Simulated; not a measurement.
Method: DFT PBE, scalar-relativistic, plane waves, PAW. Settings: cutoff 420 eV, Γ-centred meshes spaced at most about 0.3 Å⁻¹, and about 0.25 Å⁻¹ or finer for metals (2π included), Gaussian smearing. No spin polarisation.

These are static total energies at zero pressure.

Compare these two cells of Sb₃S₂, each relaxed at this level.

A.

```
CELL_PARAMETERS angstrom
4.27959 2.47082 2.23371
-4.27959 2.47082 2.23371
0.00000 -4.94165 2.23371
ATOMIC_POSITIONS crystal
Sb 0.50000 0.00000 0.00000
Sb 0.00000 0.50000 0.00000
Sb 0.00000 0.00000 0.50000
S 0.70009 0.70009 0.70009
S 0.29991 0.29991 0.29991
```

B.

```
CELL_PARAMETERS angstrom
2.02112 1.16689 9.34346
-2.02112 1.16689 9.34346
0.00000 -2.33378 9.34346
ATOMIC_POSITIONS crystal
Sb 0.00000 0.00000 0.00000
Sb 0.19662 0.19662 0.19662
Sb 0.80338 0.80338 0.80338
S 0.38754 0.38754 0.38754
S 0.61247 0.61247 0.61247
```

Question: Which form is favoured at zero pressure, and by what margin per atom?

Answer: B is lower, by 167 meV/atom. A has space group R-3m (No. 166), 28.3 Å³/atom and no gap on its mesh; B has the anti-tetradymite type, space group R-3m (No. 166), 26.4 Å³/atom and no gap. Counting S atoms around Sb (those within 1.25 times the shortest such distance or 1.15 times the sum of covalent radii, 1.27 where that leaves under three; the shortest distance is added where it exceeds 1.18 times the sum of covalent radii; a slash parts the counts of unlike sites), A has Sb 2 and B has Sb 3 from 3.3 Å/6. B holds Sb–Sb nets (shortest 2.88 Å); in A the shortest Sb–Sb distance is 3.33 Å, near bonding range too. The denser one is the lower, and pressure would at first widen the difference. In A, Sb is surrounded by 2 S at 2.63 Å; S has 3 Sb at 2.63 Å and 1 S at 2.68 Å. In B, around Sb on a site of symmetry -3m lie 6 S at 2.78 Å; Sb on a site of symmetry 3m is surrounded by 3 Sb at 2.88 Å and 3 S at 3.29 Å; S has 3 Sb at 2.78 Å and 3 Sb at 3.29 Å. Both come from invented guesses.

Spin–orbit coupling, which can matter for Sb, is left out. In R-3m at 28.3 Å³/atom, R-3m at 26.4 Å³/atom an odd number of electrons in the primitive cell allows no gap without spin; a larger cell or a magnetic state could open one. Cells relaxed within their symmetry can be saddle points.
